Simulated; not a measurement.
## (10−10) slab of wurtzite GaN, 9.2 Å thick as cut, bare faces

PAW, plane waves, no spin–orbit coupling unless named; atoms relaxed with PBEsol, the curve by HSE06. The curve holds the local part of the PAW potentials, so its shape inside matter depends on the files.

```cif
data_structure
_symmetry_space_group_name_H-M 'P 1'
_symmetry_Int_Tables_number 1
_cell_length_a 5.1856
_cell_length_b 3.1827
_cell_length_c 22.1878
_cell_angle_alpha 90.000
_cell_angle_beta 90.000
_cell_angle_gamma 90.000
_cell_volume 366.20
loop_
_atom_site_label
_atom_site_type_symbol
_atom_site_fract_x
_atom_site_fract_y
_atom_site_fract_z
_atom_site_occupancy
Ga1 Ga 0.52887 0.50249 0.30594 1
Ga2 Ga 0.50060 0.00249 0.41968 1
Ga3 Ga 0.49580 0.50243 0.54286 1
Ga4 Ga 0.49364 0.00242 0.67035 1
Ga5 Ga 0.99359 0.00245 0.33028 1
Ga6 Ga 0.99577 0.50249 0.45776 1
Ga7 Ga 0.00064 0.00243 0.58094 1
Ga8 Ga 0.02892 0.50241 0.69467 1
N1 N 0.36902 0.00249 0.33389 1
N2 N 0.37315 0.50249 0.45891 1
N3 N 0.37511 0.00242 0.58321 1
N4 N 0.37472 0.50244 0.70658 1
N5 N 0.87469 0.50241 0.29405 1
N6 N 0.87509 0.00246 0.41741 1
N7 N 0.87318 0.50241 0.54170 1
N8 N 0.86907 0.00239 0.66672 1
```

Planar mean of the electrostatic potential energy along the normal, from the vacuum level:

z (Å), v (eV) and a bar:
```
     0.00       0.00 ##############################
     0.30       0.00 ##############################
     0.74       0.00 ##############################
     1.04       0.00 ##############################
     1.33       0.00 ##############################
     1.63       0.00 ##############################
     2.07       0.00 ##############################
     2.37       0.00 ##############################
     2.66       0.00 ##############################
     3.11       0.00 ##############################
     3.40       0.00 ##############################
     3.70       0.00 ##############################
     4.14      -0.02 ##############################
     4.44      -0.05 ##############################
     4.73      -0.11 ##############################
     5.03      -0.26 #############################
     5.47      -0.95 ############################
     5.77      -2.30 #########################
     6.06      -6.08 ##################
     6.51     -12.53 #####
     6.80     -14.42 #
     7.10     -15.05 
     7.40     -14.49 #
     7.84      -8.91 ############
     8.14      -5.19 ####################
     8.43      -4.54 #####################
     8.88      -8.98 ############
     9.17     -12.14 ######
     9.47     -13.56 ###
     9.76     -13.85 ##
    10.21     -12.79 #####
    10.50     -10.01 ##########
    10.80      -6.41 #################
    11.24      -5.08 ####################
    11.54      -7.99 ##############
    11.83     -11.47 #######
    12.28     -13.76 ###
    12.57     -13.79 ###
    12.87     -13.13 ####
    13.16     -10.90 ########
    13.61      -5.60 ###################
    13.90      -4.41 #####################
    14.20      -6.62 #################
    14.64     -13.00 ####
    14.94     -14.99 
    15.24     -14.88 
    15.53     -13.80 ##
    15.98      -8.75 #############
    16.27      -4.02 ######################
    16.57      -1.53 ###########################
    17.01      -0.41 #############################
    17.31      -0.18 ##############################
    17.60      -0.08 ##############################
    17.90      -0.03 ##############################
    18.34      -0.01 ##############################
    18.64      -0.01 ##############################
    18.93       0.00 ##############################
    19.38       0.00 ##############################
    19.67       0.00 ##############################
    19.97       0.00 ##############################
    20.41       0.00 ##############################
    20.71       0.00 ##############################
    21.00       0.00 ##############################
    21.30       0.00 ##############################
    21.74       0.00 ##############################
    22.04       0.00 ##############################
```

Q: How far below the vacuum level do the top filled and the lowest empty level lie, by each functional?

A: PBEsol: 5.74 and 4.14 eV (gap 1.60 eV, a 4×6×1 mesh); HSE06: 6.32 and 3.52 eV (gap 2.81 eV, a 3×4×1 mesh). Either level can be a surface state and not a band edge of the crystal.

Wall time of the runs: PBEsol single point (4 atoms), 2 s on one NVIDIA GB300 GPU, with 8 threads; PBEsol relaxation (16 atoms), 35 s on 7 threads; HSE06 single point (2 runs, 4 to 16 atoms), 78 s to 1.8 min each on 7 to 8 threads, plus one NVIDIA GB300 GPU for one of the runs. They ran on 7 to 8 threads of Arm Neoverse V2, plus one NVIDIA GB300 GPU for 2 of the runs. This isn't a like-for-like benchmark. The hosts were shared with other jobs. The program was a development build.
